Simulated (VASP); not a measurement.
# GaSbH2 in VASP: further runs, part 2 of 2

VASP 6.6.1. Earlier steps stand in the parts before.

## Step 3: Relaxation of the atoms, PBE+D3(BJ) (biaxial strain -0.040, atoms relaxed)

File INCAR:

```
SYSTEM = GaSbH2
PREC = Accurate ; ENCUT = 520
EDIFF = 1E-7 ; ISMEAR = 0
SIGMA = 0.02 ; LREAL = .FALSE.
LASPH = .TRUE. ; NELM = 100
ALGO = Normal ; ISIF = 2
LWAVE = .FALSE. ; LCHARG = .FALSE.
LDIPOL = .TRUE. ; IDIPOL = 3
DIPOL = 0.5 0.5 0.499 ; GGA = PE
IVDW = 12 ; IBRION = 2
NSW = 60 ; EDIFFG = -0.01
```

File KPOINTS:

```
Automatic mesh
0
G
  9 9 1
  0 0 0
```

File POSCAR:

```
GaSbH2
1.0
    4.1954524016      0.0000000000      0.0000000000
   -2.0977262008      3.6333683602      0.0000000000
    0.0000000000      0.0000000000     32.0000000000
Ga Sb H
1 1 2
Direct
    0.3333333333      0.6666666667      0.5127250611
    0.6666666667      0.3333333333      0.4868942448
    0.3333333333      0.6666666667      0.5616060360
    0.6666666667      0.3333333333      0.4334621580
```

Potentials or basis: VASP PAW PBE potentials, release 64 (Ga_d, Sb, H).

Run with:

```sh
> cat potpaw_PBE.64/Ga_d/POTCAR potpaw_PBE.64/Sb/POTCAR potpaw_PBE.64/H/POTCAR > POTCAR
> mpirun -np 1 vasp_std > vasp.out
```

OUTCAR:

```text
SYSTEM = GaSbH2
   PREC = Accurate
   ENCUT = 520
   EDIFF = 1E-7
   ISMEAR = 0
   LREAL = .FALSE.
   LASPH = .TRUE.
   NELM = 100
   ISIF = 2
   GGA = PE
   IVDW = 12
   IBRION = 2
   NSW = 60
   EDIFFG = -0.01
 IVDW          = 12

 ion  position               nearest neighbor table
   1  0.333  0.667  0.513-   3 1.56   2 2.56   2 2.56   2 2.56
   2  0.667  0.333  0.487-   4 1.71   1 2.56   1 2.56   1 2.56
   3  0.333  0.667  0.562-   1 1.56
   4  0.667  0.333  0.433-   2 1.71

  LATTYP: Found a hexagonal cell.
 ALAT       =     4.1954524016
 C/A-ratio  =     7.6273061727

  Lattice vectors:

 A1 = (   4.1954524016,   0.0000000000,   0.0000000000)
 A2 = (  -2.0977262008,   3.6333683602,   0.0000000000)
 A3 = (   0.0000000000,   0.0000000000,  32.0000000000)

Analysis of symmetry for initial positions (statically):
=====================================================================
 Subroutine PRICEL returns:
 Original cell was already a primitive cell.

 Routine SETGRP: Setting up the symmetry group for a
 hexagonal supercell.

 Subroutine GETGRP returns: Found  6 space group operations
 (whereof  6 operations were pure point group operations)
 out of a pool of 24 trial point group operations.

The static configuration has the point symmetry C_3v.

[... 454 lines left out ...]
 Free energy of the ion-electron system (eV)
  ---------------------------------------------------
  ext. energy  EPLUGINS =         0.00000000
  ---------------------------------------------------
  free energy    TOTEN  =       -13.23215473 eV

  energy without entropy =      -13.23215473  energy(sigma->0) =      -13.23215473

 E-fermi :  -3.4446     XC(G=0):  -1.6287

 val. band max:       -3.5364444170   @ k =   0.0000   0.0000   0.0000
 cond. band min:      -1.7933107771   @ k =   0.0000   0.0000   0.0000
 fundamental gap:      1.7431336399
 Fermi energy:        -3.4446297999

 k-point     1 :       0.0000    0.0000    0.0000
  band No.  band energies     occupation
      1     -18.0626      2.00000
      2     -18.0626      2.00000
      3     -18.0530      2.00000
      4     -17.9372      2.00000
      5     -17.9372      2.00000
      6     -14.4565      2.00000
      7      -9.5332      2.00000
      8      -6.2583      2.00000
      9      -3.5364      2.00000
     10      -3.5364      2.00000
     11      -1.7933      0.00000
     12      -0.6044      0.00000
     13       0.5862      0.00000
     14       0.5862      0.00000
[... 175 lines left out ...]
      3     -18.0268      2.00000
      4     -17.9504      2.00000
      5     -17.9485      2.00000
      6     -12.7768      2.00000
      7     -10.1830      2.00000
      8      -7.4251      2.00000
      9      -6.7473      2.00000
     10      -6.0494      2.00000
     11      -0.1433      0.00000
     12       0.2031      0.00000
     13       0.6534      0.00000
     14       2.9792      0.00000

------------------------ aborting loop because EDIFF is reached ----------------------------------------

 vacuum level on the upper side and lower side of the slab       (xc-potential included)         0.436        -0.467

 Edisp (eV)   -0.40248

 E8    (eV) :    -0.1844

  FORCE on cell =-STRESS in cart. coord.  units (eV):
  Direction    XX          YY          ZZ          XY          YZ          ZX
  --------------------------------------------------------------------------------------
  -------------------------------------------------------------------------------------
  Total       1.94664     1.94664    -0.02664     0.00000     0.00000     0.00000
  in kB       6.39378     6.39378    -0.08749     0.00000     0.00000     0.00000
  external pressure =        4.23 kB  Pullay stress =        0.00 kB
[... 19 lines left out ...]
  FREE ENERGIE OF THE ION-ELECTRON SYSTEM (eV)
  ---------------------------------------------------
  free  energy   TOTEN  =       -13.6346312680 eV

  energy  without entropy=      -13.6346312680  energy(sigma->0) =      -13.63463127

 reached required accuracy - stopping structural energy minimisation

 vacuum level on the upper side and lower side of the slab         1.603         0.677
```

OSZICAR:

```text
N       E                     dE             d eps       ncg     rms          rms(c)
DAV:   1     0.873812167496E+02    0.87381E+02   -0.72919E+03   432   0.967E+02
DAV:   2    -0.507261627655E+01   -0.92454E+02   -0.89226E+02   396   0.188E+02
DAV:   3    -0.135741031108E+02   -0.85015E+01   -0.84715E+01   458   0.614E+01
[... 99 lines left out ...]
DAV:   2    -0.132321570253E+02   -0.37164E-04   -0.41112E-04   438   0.166E-01    0.142E-02
DAV:   3    -0.132321560607E+02    0.96463E-06   -0.16429E-05   540   0.335E-02    0.830E-03
DAV:   4    -0.132321549563E+02    0.11044E-05   -0.34192E-06   426   0.110E-02    0.189E-03
DAV:   5    -0.132321546753E+02    0.28101E-06   -0.38619E-07   418   0.419E-03    0.100E-03
DAV:   6    -0.132321547268E+02   -0.51541E-07   -0.77675E-08   336   0.216E-03
   8 F= -.13634631E+02 E0= -.13634631E+02  d E =-.250584E-03
```

Wall time 16 min (1 thread of AMD EPYC 7R43 (Zen 3), shared host); peak memory 0.61 GiB.

Results:

```
Free energy                : -13.6346 eV
Energy gained by relaxing  : 5.1 meV/atom
Ionic steps                : 8
Band gap on the k mesh     : 1.74 eV, direct
Dispersion energy per atom : -0.101 eV
```

The path:
```csv
step,energy change (eV),largest force (eV/Å),pressure (GPa)
1,0.0000,0.5082,0.59
2,-0.0095,0.2977,0.61
3,-0.0095,0.2833,0.60
4,-0.0153,0.2065,0.55
5,-0.0200,0.0793,0.41
6,-0.0200,0.0704,0.42
7,-0.0201,0.0596,0.42
8,-0.0203,0.0007,0.42
```

Final structure:
```
Ga Sb H
1.0
     4.19545    0.00000    0.00000
    -2.09773    3.63337    0.00000
     0.00000    0.00000   32.00000
Ga Sb H
1 1 2
Direct
  0.33333 0.66667 0.51417
  0.66667 0.33333 0.48562
  0.33333 0.66667 0.56282
  0.66667 0.33333 0.43208
```

Caveat: spin-orbit coupling is left out, which moves the levels of the heavy elements.

## Step 4: Single point, PBE+D3(BJ) (biaxial strain -0.020, atoms relaxed)

File INCAR:

```
ALGO     = Fast           # electronic algorithm
DIPOL    = 0.5 0.5 0.499
EDIFF    = 1E-7           # SCF threshold, eV
ENCUT    = 520            # plane-wave cutoff, eV
GGA      = PE             # functional
IDIPOL   = 3            
ISIF     = 2              # what is computed and relaxed
ISMEAR   = 0              # smearing method
IVDW     = 12             # dispersion correction
LASPH    = T              # aspherical terms in the spheres
LCHARG   = F              # write CHGCAR
LDIPOL   = T            
LREAL    = F              # projectors in reciprocal space
LWAVE    = F              # write WAVECAR
NBANDS   = 18             # bands
NELM     = 100            # most SCF steps
PREC     = Accurate       # precision mode
SIGMA    = 0.02           # smearing width, eV
```

File KPOINTS:

```
k-points
0
Gamma
  9 9 1
```

File POSCAR:

```
GaSbH2
1.0
    4.2828576600      0.0000000000      0.0000000000
   -2.1414288300      3.7090635344      0.0000000000
    0.0000000000      0.0000000000     32.0000000000
Ga Sb H
1 1 2
Direct
    0.3333333333      0.6666666667      0.5133790878
    0.6666666667      0.3333333333      0.4862566666
    0.3333333333      0.6666666667      0.5621722960
    0.6666666667      0.3333333333      0.4328794495
```

Run with:

```sh
> cat potpaw_PBE.64/Ga_d/POTCAR potpaw_PBE.64/Sb/POTCAR potpaw_PBE.64/H/POTCAR > POTCAR
> mpirun -np 1 vasp_std > vasp.out
```

It took 4.7 min on 1 thread of AMD EPYC 7R43 (Zen 3), shared host; peak memory 0.59 GiB.

Results (log left out):

```
Free energy                : -13.6945 eV
Largest force              : 0.101 eV/Å
Band gap on the k mesh     : 1.49 eV, direct
Dispersion energy per atom : -0.096 eV
```

Forces on the atoms (eV/Å):
```
Ga   0.000  0.000  0.025
Sb   0.000  0.000  0.099
H    0.000  0.000 -0.023
H    0.000  0.000 -0.101
```

Levels at points of the mesh, in eV from the valence-band top:
| k point | band 7 | band 8 | band 9 | band 10 | band 11 | band 12 | band 13 | band 14 |
| --- | --- | --- | --- | --- | --- | --- | --- | --- |
| (0.00, 0.00, 0.00) | -5.71 | -2.44 | 0.00 | 0.00 | 1.49 | 3.26 | 4.14 | 4.14 |

Caveat: spin-orbit coupling is left out, which moves the levels of the heavy elements.

## Step 5: The runs side by side

| task | cell | gap on the mesh (eV) | largest force (eV/Å) |
| --- | --- | --- | --- |
| single point | biaxial strain -0.040, atoms relaxed | 1.74 | 0.11 |
| relaxation of the atoms | atoms relaxed from: biaxial strain -0.040, atoms relaxed | 1.74 | - |
| single point | biaxial strain -0.020, atoms relaxed | 1.49 | 0.10 |

Alike in all rows: level PBE+D3(BJ); potentials or basis VASP PAW PBE potentials, release 64 (Ga_d, Sb, H); no spin polarisation; k mesh 9 × 9 × 1; cutoff (eV) 520; smearing gaussian 0.02 eV.

Caveats: spin-orbit coupling is left out, which moves the levels of the heavy elements.

Total energies depend on the potentials used, so only differences within one code and one set of settings carry meaning.
